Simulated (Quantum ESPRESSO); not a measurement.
# CuO (P-6m2) in Quantum ESPRESSO: single point with PBE

Aim: the single point of CuO with PBE.

Everything below comes from runs of Quantum ESPRESSO 7.5. Logs are shortened: lines on timing, memory, paths and dates and some standing lists are left out, and cuts for length are marked.

## 1. The structure

The structure is hexagonal, space group P-6m2 (No. 187). The conventional cell has a = 2.836 Å, b = 2.836 Å, c = 2.768 Å, α = 90.00°, β = 90.00°, γ = 120.00°. Cu (site symmetry -6m2) is surrounded by 6 O at 2.14 Å. O (site symmetry -6m2) has 6 Cu at 2.14 Å as nearest neighbours.

Measurements of this composition are mostly on another form, of space group No. 15.

## 2. Single point, PBE

Input file pw.in:

```
&CONTROL
  calculation = 'scf'
  prefix = 'pwscf'
  outdir = './tmp'
  pseudo_dir = './pseudo'
  tprnfor = .true.
  tstress = .true.
  disk_io = 'nowf'
/
&SYSTEM
  ibrav = 0
  nat = 2
  ntyp = 2
  ecutwfc = 88
  nbnd = 19
  occupations = 'smearing'
  smearing = 'fd'
  degauss = 0.00367493
/
&ELECTRONS
  conv_thr = 4d-10
  electron_maxstep = 120
  mixing_beta = 0.5
/
ATOMIC_SPECIES
Cu    63.5460 Cu_ONCV_PBE-1.2.upf
O     15.9990 O_ONCV_PBE-1.2.upf
CELL_PARAMETERS angstrom
   2.8363251100    0.0000000000    0.0000000000
  -1.4181625500    2.4563296000    0.0000000000
   0.0000000000    0.0000000000    2.7681127800
ATOMIC_POSITIONS crystal
Cu     0.0000000000    0.0000000000    0.0000000000
O      0.6666666667    0.3333333333    0.5000000000
K_POINTS automatic
5 5 4 0 0 0
```

Potentials or basis: SG15 PBE 1.2.

Started as:

```
OMP_NUM_THREADS=1 mpirun -n 2 pw.x -nk 2 -in pw.in > pw.out
```

pw.out:

```text
This program is part of the open-source Quantum ESPRESSO suite
     for quantum simulation of materials; please cite
         "P. Giannozzi et al., J. Phys.:Condens. Matter 21 395502 (2009);
         "P. Giannozzi et al., J. Phys.:Condens. Matter 29 465901 (2017);
         "P. Giannozzi et al., J. Chem. Phys. 152 154105 (2020);
     in publications or presentations arising from this work. More details at

     Message from routine setup:
     using ibrav=0 with symmetry is DISCOURAGED, use correct ibrav instead

     K-points division:     npool     =       2
     Subspace diagonalization in iterative solution of the eigenvalue problem:
     a serial algorithm will be used

     G-vector sticks info
     --------------------
     sticks:   dense  smooth     PW     G-vecs:    dense   smooth      PW
     Sum         691     691    211                14497    14497    2435

     Using Slab Decomposition

     bravais-lattice index     =            0
     lattice parameter (alat)  =       5.3599  a.u.
     unit-cell volume          =     130.1437 (a.u.)^3
     number of atoms/cell      =            2
     number of atomic types    =            2
     number of electrons       =        25.00
     number of Kohn-Sham states=           19
     kinetic-energy cutoff     =      88.0000  Ry
     charge density cutoff     =     352.0000  Ry
     scf convergence threshold =      4.0E-10
     mixing beta               =       0.5000
     number of iterations used =            8  plain     mixing
     Exchange-correlation= PBE
                           (   1   4   3   4   0   0   0)

     celldm(1)=   5.359878  celldm(2)=   0.000000  celldm(3)=   0.000000
     celldm(4)=   0.000000  celldm(5)=   0.000000  celldm(6)=   0.000000

     crystal axes: (cart. coord. in units of alat)
               a(1) = (   1.000000   0.000000   0.000000 )
               a(2) = (  -0.500000   0.866025   0.000000 )
               a(3) = (   0.000000   0.000000   0.975950 )

     reciprocal axes: (cart. coord. in units 2 pi/alat)
               b(1) = (  1.000000  0.577350 -0.000000 )
               b(2) = (  0.000000  1.154701  0.000000 )
               b(3) = (  0.000000 -0.000000  1.024642 )

     PseudoPot. # 1 for Cu read from file:
     Cu_ONCV_PBE-1.2.upf
     Pseudo is Norm-conserving, Zval = 19.0
     Generated using ONCVPSP code by D. R. Hamann
     Using radial grid of  602 points,  6 beta functions with:
                l(1) =   0
                l(2) =   0
                l(3) =   1
                l(4) =   1
                l(5) =   2
                l(6) =   2

     PseudoPot. # 2 for O  read from file:
     O_ONCV_PBE-1.2.upf
     Pseudo is Norm-conserving, Zval =  6.0
     Generated using ONCVPSP code by D. R. Hamann
     Using radial grid of  602 points,  4 beta functions with:
                l(1) =   0
                l(2) =   0
                l(3) =   1
                l(4) =   1

     atomic species   valence    mass     pseudopotential
     Cu               19.00    63.54600     Cu( 1.00)
     O                 6.00    15.99900     O ( 1.00)

     12 Sym. Ops. (no inversion) found

   Cartesian axes

     site n.     atom                  positions (alat units)
         1        Cu     tau(   1) = (   0.0000000   0.0000000   0.0000000  )
         2        O      tau(   2) = (   0.5000000   0.2886751   0.4879752  )

     number of k points=    15  Fermi-Dirac smearing, width (Ry)=  0.0037
                       cart. coord. in units 2pi/alat
        k(    1) = (   0.0000000   0.0000000   0.0000000), wk =   0.0200000
        k(    2) = (   0.0000000   0.0000000   0.2561605), wk =   0.0400000
        k(    3) = (   0.0000000   0.0000000  -0.5123211), wk =   0.0200000
        k(    4) = (   0.0000000   0.2309401   0.0000000), wk =   0.1200000
        k(    5) = (   0.0000000   0.2309401   0.2561605), wk =   0.2400000
        k(    6) = (   0.0000000   0.2309401  -0.5123211), wk =   0.1200000
        k(    7) = (   0.0000000   0.4618802   0.0000000), wk =   0.1200000
        k(    8) = (   0.0000000   0.4618802   0.2561605), wk =   0.2400000
        k(    9) = (   0.0000000   0.4618802  -0.5123211), wk =   0.1200000
        k(   10) = (   0.2000000   0.3464102   0.0000000), wk =   0.1200000
        k(   11) = (   0.2000000   0.3464102   0.2561605), wk =   0.2400000
        k(   12) = (   0.2000000   0.3464102  -0.5123211), wk =   0.1200000
        k(   13) = (   0.2000000   0.5773503   0.0000000), wk =   0.1200000
        k(   14) = (   0.2000000   0.5773503   0.2561605), wk =   0.2400000
        k(   15) = (   0.2000000   0.5773503  -0.5123211), wk =   0.1200000

     Dense  grid:    14497 G-vectors     FFT dimensions: (  36,  36,  32)

     Initial potential from superposition of free atoms

     starting charge      24.9724, renormalised to      25.0000
     Starting wfcs are random

     Self-consistent Calculation

     iteration #  1     ecut=    88.00 Ry     beta= 0.50
     Davidson diagonalization with overlap
     ethr =  1.00E-02,  avg # of iterations =  9.1

     Threshold (ethr) on eigenvalues was too large:
     Diagonalizing with lowered threshold

     Davidson diagonalization with overlap
     ethr =  6.65E-04,  avg # of iterations =  1.3

     total energy              =    -396.98594945 Ry
     estimated scf accuracy    <       0.16624731 Ry

     iteration #  2     ecut=    88.00 Ry     beta= 0.50
     Davidson diagonalization with overlap
     ethr =  6.65E-04,  avg # of iterations =  2.0

     total energy              =    -397.00143270 Ry
     estimated scf accuracy    <       0.24120051 Ry

     iteration #  3     ecut=    88.00 Ry     beta= 0.50
     Davidson diagonalization with overlap
     ethr =  6.65E-04,  avg # of iterations =  1.5

     total energy              =    -397.04353099 Ry
     estimated scf accuracy    <       0.01149926 Ry
[... 33 lines left out ...]
     total energy              =    -397.04523907 Ry
     estimated scf accuracy    <       0.00000001 Ry

     iteration #  9     ecut=    88.00 Ry     beta= 0.50
     Davidson diagonalization with overlap
     ethr =  4.51E-11,  avg # of iterations =  1.1

     total energy              =    -397.04523907 Ry
     estimated scf accuracy    <          2.0E-09 Ry

     iteration # 10     ecut=    88.00 Ry     beta= 0.50
     Davidson diagonalization with overlap
     ethr =  7.89E-12,  avg # of iterations =  1.8

     End of self-consistent calculation

          k = 0.0000 0.0000 0.0000 (  1803 PWs)   bands (ev):

   -98.9515 -56.4778 -56.2610 -56.2610  -6.1354   9.5311   9.5311   9.9304
    10.4316  11.3515  11.3515  12.9504  12.9504  14.1990  28.3052  29.8343
    29.8343  31.7675  34.2687

          k = 0.0000 0.0000 0.2562 (  1774 PWs)   bands (ev):

   -98.9508 -56.4888 -56.2602 -56.2602  -5.6835   7.2066   9.7464   9.7464
    11.0315  11.0315  11.0792  12.9938  12.9938  16.7129  25.0893  31.2157
    31.2157  34.4436  35.8702

          k = 0.0000 0.0000-0.5123 (  1804 PWs)   bands (ev):

   -98.9501 -56.4997 -56.2593 -56.2593  -5.1534   5.3883   9.8983   9.8983
    10.9146  10.9146  11.6034  12.8892  12.8892  20.2178  20.7514  34.1770
    34.1770  35.5689  35.5690
[... 61 lines left out ...]
          k = 0.2000 0.5774 0.2562 (  1825 PWs)   bands (ev):

   -98.9488 -56.4858 -56.2806 -56.2710  -4.5882   7.1694   8.2546   8.5824
    10.8319  11.5366  11.7152  12.2695  12.9064  20.3893  21.9381  26.4642
    27.6668  29.7401  37.7506

          k = 0.2000 0.5774-0.5123 (  1814 PWs)   bands (ev):

   -98.9481 -56.4964 -56.2795 -56.2701  -4.3226   7.2527   7.4938   8.8904
    11.0016  11.6015  11.6682  12.3576  13.5772  18.7205  22.0484  25.4193
    27.9153  28.3558  38.9197

     the Fermi energy is    13.0177 ev

!    total energy              =    -397.04523907 Ry
     estimated scf accuracy    <          3.5E-10 Ry
     smearing contrib. (-TS)   =      -0.00200094 Ry
     internal energy E=F+TS    =    -397.04323814 Ry

     The total energy is F=E-TS. E is the sum of the following terms:
     one-electron contribution =    -224.41020566 Ry
     hartree contribution      =     125.08922087 Ry
     xc contribution           =     -41.81186242 Ry
     ewald contribution        =    -255.91039092 Ry

     convergence has been achieved in  10 iterations

     Forces acting on atoms (cartesian axes, Ry/au):

     atom    1 type  1   force =    -0.00000000   -0.00000000    0.00000000
     atom    2 type  2   force =     0.00000000    0.00000000    0.00000000

     Total force =     0.000000     Total SCF correction =     0.000000

     Computing stress (Cartesian axis) and pressure

          total   stress  (Ry/bohr**3)                   (kbar)     P=       -5.51
   0.00022580  -0.00000000  -0.00000000           33.22       -0.00       -0.00
  -0.00000000   0.00022580  -0.00000000           -0.00       33.22       -0.00
   0.00000000   0.00000000  -0.00056399            0.00        0.00      -82.97

=------------------------------------------------------------------------------=
   JOB DONE.
=------------------------------------------------------------------------------=
```

It took 8.6 s on 2 MPI ranks of Arm Neoverse N1, shared host; peak memory 0.1 GiB.

Results:

| Item | Value |
| --- | --- |
| Free energy | -5402.0757 eV |
| Pressure | -0.6 GPa |
| Band gap on the k mesh | none (metal or under the smearing width) |

Levels at points of the mesh, in eV from the Fermi level:
| k point | band 10 | band 11 | band 12 | band 13 | band 14 | band 15 | band 16 | band 17 |
| --- | --- | --- | --- | --- | --- | --- | --- | --- |
| (0.00, 0.00, 0.00) | -1.67 | -1.67 | -0.07 | -0.07 | 1.18 | 15.29 | 16.82 | 16.82 |
| (0.00, 0.00, -0.50) | -2.10 | -1.41 | -0.13 | -0.13 | 7.20 | 7.73 | 21.16 | 21.16 |

Caveat: the k mesh is coarse (spacing up to 0.57 Å⁻¹), so the values aren't converged; an odd number of electrons without spin polarisation forces a metal; a magnetic or distorted state may lie lower; the run has no spin polarisation; semilocal functionals often make such compounds metallic where correlation or magnetic order opens a gap, which also shifts bond lengths. With open d or f shells a metallic result of PBE can be an artefact of self-interaction; +U or a hybrid may open a gap.
